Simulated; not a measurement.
Theory: DFT PBE, scalar-relativistic, plane waves, PAW. Cutoff 420 eV, Γ-centred meshes of about 0.25 Å⁻¹ or finer for metals and 0.3 Å⁻¹ for insulators (2π included), Gaussian smearing. No spin polarisation.

A search for ZnCd₂SeS₂ relaxed 28 candidates briefly (structure types from databases with the species swapped, cells proposed by chemical analogy and random cells on Wyckoff sites, of up to 12 atoms) and refined the best few, then tested the leader with random kicks.

Formation energies are uncorrected and refer to the elements' standard structures at the same level.

**Question.** Which structure came out lowest?

**Answer.** Space group Imm2 (No. 44), orthorhombic, a = 4.138 Å, b = 12.359 Å, c = 5.888 Å. Zn is surrounded by 2 S at 2.36 Å and 2 Se at 2.50 Å; around Cd lie 3 S at 2.56–2.57 Å and 1 Se at 2.67 Å; Se is surrounded by 2 Zn at 2.50 Å and 2 Cd at 2.67 Å; S has 1 Zn at 2.36 Å and 3 Cd at 2.56–2.57 Å. It came from a cell proposed by chemical analogy (Imm2). The next of the refined candidates, in Cmc2_1 (No. 36), is level with it within the noise. Its energy over the elements is −0.687 eV/atom, and it has a gap of 1.03 eV on the mesh. Its phonons weren't computed. With its atoms moved at random it came back.

```cif
data_structure
_symmetry_space_group_name_H-M 'P 1'
_symmetry_Int_Tables_number 1
_cell_length_a 7.1508
_cell_length_b 7.1508
_cell_length_c 7.1508
_cell_angle_alpha 146.366
_cell_angle_beta 60.425
_cell_angle_gamma 131.374
_cell_volume 150.56
loop_
_atom_site_label
_atom_site_type_symbol
_atom_site_fract_x
_atom_site_fract_y
_atom_site_fract_z
_atom_site_occupancy
Zn1 Zn 0.98431 0.98431 0.00000 1
Cd1 Cd 0.33929 0.00751 0.33177 1
Cd2 Cd 0.67574 0.00751 0.66823 1
Se1 Se 0.22248 0.72248 0.50000 1
S1 S 0.60477 0.76409 0.84068 1
S2 S 0.92341 0.76409 0.15932 1
```

It is the lowest that this search found, not a proven ground state; larger cells weren't tried, and a mixture of other phases may lie lower. Kohn–Sham gaps at this level usually fall short of measured ones. The reference forms of S and Se are held partly by dispersion forces, which this level lacks. The runs of the search kept here took about 200 CPU minutes on Intel(R) Xeon(R) Platinum 8488C (Sapphire Rapids), a shared host. Some candidate types were left out of the draw beforehand, so a known form may be missing.
